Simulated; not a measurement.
SrTe in the CsCl structure, relaxed with r2SCAN: the symmetry is Pm-3m (No. 221, cubic); a = 4.079 Å in the conventional setting, 33.93 Å³ an atom. Sr has 8 Te at 3.53 Å; Te has 8 Sr at 3.53 Å. One-shot G0W0@PBE on a 4×4×4 mesh (contour deformation, no spin-orbit coupling), from a PBE gap of 0.451 eV over the mesh points (the G0W0 gap is direct on the mesh); the number N of bands summed and the screening cutoff rise together. Note: simulated data, non-magnetic, for a generated structure that need not be the stable one.

```csv
N,cutoff (eV),1000/N,G0W0 gap (eV)
123,80,8.130,1.139
268,140,3.731,1.289
```

Task: Lay a straight line in 1000/N through these rows.

Result: The slope is -0.0341 eV per unit of 1000/N and the intercept 1.416 eV.

Task: Predict the gap at N = 481 (210 eV).

Result: 1.416 + (-0.0341) × 2.079 = 1.345 eV; the run gives 1.334 eV, -0.011 eV from the line.

Task: With that run's result added, what limit do the last two rows suggest?

Result: Their slope is (1.334 − 1.289)/(2.079 − 3.731) = -0.0272, which meets 1/N = 0 at 1.39 eV, against 1.416 eV from the first line. The slope flattens, so the first line overshoots; the k mesh isn't extrapolated.

No spin-orbit coupling is included; it can move band edges with weight on the heavy atoms by tenths of an eV.

Cost: 3 timed runs behind this (inputs of 2 atoms) took 9 s to 2.6 min of wall time each, on 2 threads of Arm Neoverse V2. Launch command: `dft run input.yaml --threads 2 --pin off --max-ram 3686MiB --backend cpu --events-out ev --progress --plain --runs-dir out`. The hosts were shared with other jobs. The program was a development build.
